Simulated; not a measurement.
Level of theory: DFT PBE, scalar-relativistic, plane waves, PAW. All cells share a 420 eV cutoff and Γ-centred k meshes spaced at most about 0.3 Å⁻¹ (2π included). No spin polarisation.

All energies are static (0 K, no zero-point motion).

Two forms of Zn3Cd2S5 were relaxed alike.

A.

```
Zn Cd S
1.0
    -1.98111    1.98111   14.24050
     1.98111   -1.98111   14.24050
     1.98111    1.98111  -14.24050
Zn Cd S
3 2 5
Direct
  0.90766 0.90766 0.00000
  0.50000 0.50000 0.00000
  0.09234 0.09234 0.00000
  0.69422 0.69422 0.00000
  0.30578 0.30578 0.00000
  0.54614 0.04614 0.50000
  0.13815 0.63815 0.50000
  0.75000 0.25000 0.50000
  0.36185 0.86185 0.50000
  0.95386 0.45386 0.50000
```

B.

```
Zn Cd S
1.0
    -1.98155    1.98155   14.23515
     1.98155   -1.98155   14.23515
     1.98155    1.98155  -14.23515
Zn Cd S
3 2 5
Direct
  0.45382 0.95382 0.50000
  0.04618 0.54618 0.50000
  0.25000 0.75000 0.50000
  0.64807 0.14807 0.50000
  0.85193 0.35193 0.50000
  0.79587 0.79587 0.00000
  0.40797 0.40797 0.00000
  0.00000 0.00000 0.00000
  0.59203 0.59203 0.00000
  0.20413 0.20413 0.00000
```

Question: Which placement of the atoms is lower in energy, and by how much?

Answer: They are level within the accuracy (under 1 meV/atom apart). The two share one framework of sites and differ in which element sits where. A has Zn and Cd ordered on zinc blende sites, space group I-4m2 (No. 119), 22.4 Å³/atom and a gap of 1.45 eV on its mesh; B has Zn and Cd ordered on zinc blende sites, space group I-4m2 (No. 119), 22.4 Å³/atom and a gap of 1.46 eV. Counting S atoms around Cd and Zn (those within 1.25 times the shortest such distance or 1.15 times the sum of covalent radii, 1.27 where that leaves under three), A and B both have Zn 4, Cd 4. In A, around Zn on a site of symmetry 2mm lie 4 S at 2.37–2.38 Å; Cd has 4 S at 2.54 Å; S on a site of symmetry 2mm is surrounded by 4 Zn at 2.38 Å; 3 more sites not described. In B, Zn on a site of symmetry 2mm has 4 S at 2.37–2.38 Å; around Cd lie 4 S at 2.54 Å; around S on a site of symmetry 2mm lie 2 Zn at 2.37 Å and 2 Cd at 2.54 Å; 3 more sites not described. Both come from invented guesses. Shaken at random and relaxed again, A came back.

Kohn–Sham gaps at this level usually fall short of measured ones. Cells without such a test can be saddle points.
